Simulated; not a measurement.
## One input, then a changed one: CuPt

First run: DFT, PBE, PAW with the program's default frozen-core files, scalar-relativistic.

Command: `dft run input.yaml --threads 1 --pin off --max-ram 2048MiB --backend cpu --events-out ev --progress --plain --runs-dir out` It took 31 s on 1 thread of Arm Neoverse V1, on a shared host, peak memory 0.54 GiB.

```yaml
crystal:
  lattice:
    - [1.3700518701, 0.790999816, 4.3105049081]
    - [-1.3700518701, 0.790999816, 4.3105049081]
    - [0.0, -1.581999632, 4.3105049081]
  atoms:
    - { symbol: Cu, position: [0.0, 0.0, 0.0] }
    - { symbol: Pt, position: [0.5, 0.5, 0.5] }
kpoints:
  mp_grid: { grid: [18, 18, 18] }
scf:
  occupations: { method: fermi_dirac, width: 0.05 }
hamiltonian:
  xc: pbe
  pseudopotentials: { kind: paw }
output:
  forces: true
  stress: true
  eigenvalues: true
  populations: true
  write_density: true
  write_potential: true
  elf: true
  volumetric_format: npy
```

The cell comes from a relaxation on PAW files under the same functional, begun from a database entry that needn't be the ground state.

It converges in 7 SCF iterations at a pressure of -0.02 GPa, cutoff 420 eV.

The input is then changed:

```diff
 scf:
-  occupations: { method: fermi_dirac, width: 0.05 }
+  occupations: { method: tetrahedron_uncorrected }
 hamiltonian:
```

Question: Predict the outcome of the changed run.

Answer: It converges in 8 SCF iterations, cutoff 420 eV, free energy +11.7 meV/atom against the first run's.
